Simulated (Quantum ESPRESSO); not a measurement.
Write the native input for Quantum ESPRESSO 7.5 that does the following.

```
Task                     : single point
Functional               : PBEsol
Potentials or basis      : unnamed-code NC SR PBE
Cutoff                   : 1116 eV
Density cutoff           : 4463 eV
k mesh                   : 5 × 5 × 5
Occupations              : gaussian, width 0.05 eV
Spin                     : collinear spin, ferromagnetic start
Starting moments         : [2.0, 0.0] μB
Hubbard terms            : Pd d U = 4 eV
Hubbard projectors       : ortho-atomic
Double                   : 6
Start of the occupations : atomic
Moments locked           : none
Magnetic state asked for : fm
Formal shell electrons   : 1 d8
SCF threshold            : 8e-08 Ry
Most SCF iterations      : 100
Mixing ndim              : 20
Mixing beta              : 0.7
```

The system is TePd.

```
Pd Te
1.0
     3.63109    0.00000    0.00000
     0.00000    3.63109    0.00000
     0.00000    0.00000    3.63109
Pd Te
1 1
Cartesian
  0.0000 0.0000 0.0000
  1.8155 1.8155 1.8155
```

Measurements of this composition are mostly on another form, of space group No. 194.

One way to write it, as run:

pw.in

```
&CONTROL
  calculation = 'scf'
  prefix = 'pwscf'
  outdir = './tmp'
  pseudo_dir = './pseudo'
  tprnfor = .true.
  tstress = .true.
  disk_io = 'low'
/
&SYSTEM
  ibrav = 0
  nat = 2
  ntyp = 2
  ecutwfc = 82
  nbnd = 28
  input_dft = 'pbesol'
  occupations = 'smearing'
  smearing = 'gaussian'
  degauss = 0.00367493
  nspin = 2
  starting_magnetization(1) = 0.1111
  starting_magnetization(2) = 0
/
&ELECTRONS
  conv_thr = 8d-08
  electron_maxstep = 100
  mixing_beta = 0.7
  mixing_ndim = 20
/
ATOMIC_SPECIES
Pd   106.4200 Pd.upf
Te   127.6000 Te.upf
CELL_PARAMETERS angstrom
   3.6310931200    0.0000000000    0.0000000000
   0.0000000000    3.6310931200    0.0000000000
   0.0000000000    0.0000000000    3.6310931200
ATOMIC_POSITIONS crystal
Pd     0.0000000000    0.0000000000    0.0000000000
Te     0.5000000000    0.5000000000    0.5000000000
K_POINTS automatic
5 5 5 0 0 0
HUBBARD {ortho-atomic}
U Pd-4d 4.0
```

pp_density.in

```
&INPUTPP
  prefix = 'pwscf'
  outdir = './tmp'
  filplot = 'density.dat'
  plot_num = 0
/
&PLOT
  nfile = 1
  filepp(1) = 'density.dat'
  iflag = 3
  output_format = 6
  fileout = 'density.cube'
/
```

pp_potential.in

```
&INPUTPP
  prefix = 'pwscf'
  outdir = './tmp'
  filplot = 'potential.dat'
  plot_num = 11
/
&PLOT
  nfile = 1
  filepp(1) = 'potential.dat'
  iflag = 3
  output_format = 6
  fileout = 'potential.cube'
/
```

pp_spin.in

```
&INPUTPP
  prefix = 'pwscf'
  outdir = './tmp'
  filplot = 'spin.dat'
  plot_num = 6
/
&PLOT
  nfile = 1
  filepp(1) = 'spin.dat'
  iflag = 3
  output_format = 6
  fileout = 'spin.cube'
/
```

pp_elf.in

```
&INPUTPP
  prefix = 'pwscf'
  outdir = './tmp'
  filplot = 'elf.dat'
  plot_num = 8
/
&PLOT
  nfile = 1
  filepp(1) = 'elf.dat'
  iflag = 3
  output_format = 6
  fileout = 'elf.cube'
/
```

Potentials or basis: unnamed-code NC SR PBE.

Command:

```console
$ OMP_NUM_THREADS=1 mpirun -n 2 pw.x -nk 2 -in pw.in > pw.out
$ OMP_NUM_THREADS=1 mpirun -n 1 pp.x -in pp_density.in > pp_density.out
$ OMP_NUM_THREADS=1 mpirun -n 1 pp.x -in pp_potential.in > pp_potential.out
$ OMP_NUM_THREADS=1 mpirun -n 1 pp.x -in pp_spin.in > pp_spin.out
$ OMP_NUM_THREADS=1 mpirun -n 1 pp.x -in pp_elf.in > pp_elf.out
```

It gave:

```
Pressure                                              : -14.2 GPa
Band gap on the k mesh                                : none (metal or under the smearing width)
Net moment                                            : 0.01 μB per cell
Absolute moment                                       : 0.01 μB per cell
Valence electrons inside the program's atomic spheres : Pd 17.14; Te 13.92
```

Caveat: the k mesh is coarse; the potentials were made for another functional, which shifts forces and pressure; the U is typed as a test and isn't derived for this compound.

Run time: 30 s on 2 MPI ranks on Intel(R) Xeon(R) Processor @ 2.70GHz, with other jobs on the host, peak memory 0.28 GiB a rank.
